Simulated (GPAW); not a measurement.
YN:

```
Y N
1.0
     3.35489    0.00000    0.00000
    -1.67744    2.90542    0.00000
     0.00000    0.00000    3.05272
Y N
1 1
Direct
  0.66667 0.33333 0.00000
  0.33334 0.66666 0.50000
```

The cell was built by a generator and needn't be a form met in nature.

Program: GPAW 26.7.0. Alike in all runs: task density of states; potentials or basis GPAW PAW data sets (gpaw-data 1.2.1), pw; no spin polarisation; cell as given; k mesh 6 × 6 × 6; cutoff (eV) 800; smearing fermi-dirac 0.05 eV.

Problem. Order these runs on this cell by their pressure, lowest first.
A. level r2SCAN
B. level r2SCAN+U; U Y d U = 6 eV
C. level r2SCAN+U; U Y d U = 5 eV
D. level r2SCAN+U; U Y d U = 8 eV
E. level r2SCAN+U; U Y d U = 4 eV

Solution. A (-2.3 GPa), E (8.6 GPa), C (11.4 GPa), B (14.2 GPa), D (19.5 GPa).

Caveats: the PAW data sets were made with another functional, which shifts forces and pressure a little.

Timing: 5 timed runs behind this (inputs of 2 atoms) took 2.1 to 2.2 min of wall time each (median 2.1 min), on one thread of Arm Neoverse V2. The hosts were shared with other jobs.
